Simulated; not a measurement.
**Th$_{2}$N$_{3}$ from a semilocal functional to hybrids**

```yaml
crystal:
  lattice:
    - [3.90372, 0.00000, 0.00000]
    - [-1.95186, 3.38072, 0.00000]
    - [0.00000, 0.00000, 6.12701]
  atoms:
    - { symbol: Th, position: [0.33333, 0.66667, 0.24857] }
    - { symbol: Th, position: [0.66667, 0.33333, 0.75143] }
    - { symbol: N, position: [0.00000, 0.00000, 0.00000] }
    - { symbol: N, position: [0.33333, 0.66667, 0.64190] }
    - { symbol: N, position: [0.66667, 0.33333, 0.35810] }
```

All runs: unnamed code, plane waves and PAW, scalar-relativistic (no spin–orbit coupling), 6×6×4 k-mesh, Gaussian smearing of 0.05 eV, no spin polarisation. Semilocal reference PBE: gap zero (metallic on this mesh), pressure 1.5 GPa. The hybrids carry no U.

Q: What gap and pressure does HSE06-type hybrid with an exact-exchange fraction of 0.1 give at this geometry?

A: Gap zero (metallic on this mesh), pressure 0.3 GPa.

Q: And the other functionals?

A: 
```
                                              functional                           gap  pressure (GPa)  cutoff (eV)  core-seconds
HSE06-type hybrid with a screening parameter of 0.15 Å⁻¹  zero (metallic on this mesh)            -1.5          420           160
                                                   HSE06  zero (metallic on this mesh)            -1.3          420           160
HSE06-type hybrid with an exact-exchange fraction of 0.1  zero (metallic on this mesh)             0.3          420           160
 HSE06-type hybrid with a screening parameter of 0.3 Å⁻¹  zero (metallic on this mesh)            -1.0          420           160
```

On shared hosts the hybrid runs at the reference's cutoff took roughly 28 to 29 times the core time of the semilocal one on the same mesh, with some more bands.

Caveats: core times come from shared hosts and scatter; exact exchange suits metals badly: it thins the states at the Fermi level; filled bands differ between k-points; gaps are read on a coarse mesh; stress loosely converged; the cell was built from a structure type's sites at the measured volume; the mesh of this hybrid run is coarse for a metal.

Hardware used for the timed runs behind this: 8 threads of Arm Neoverse V1. The machines were shared with other jobs. The program was a development build.
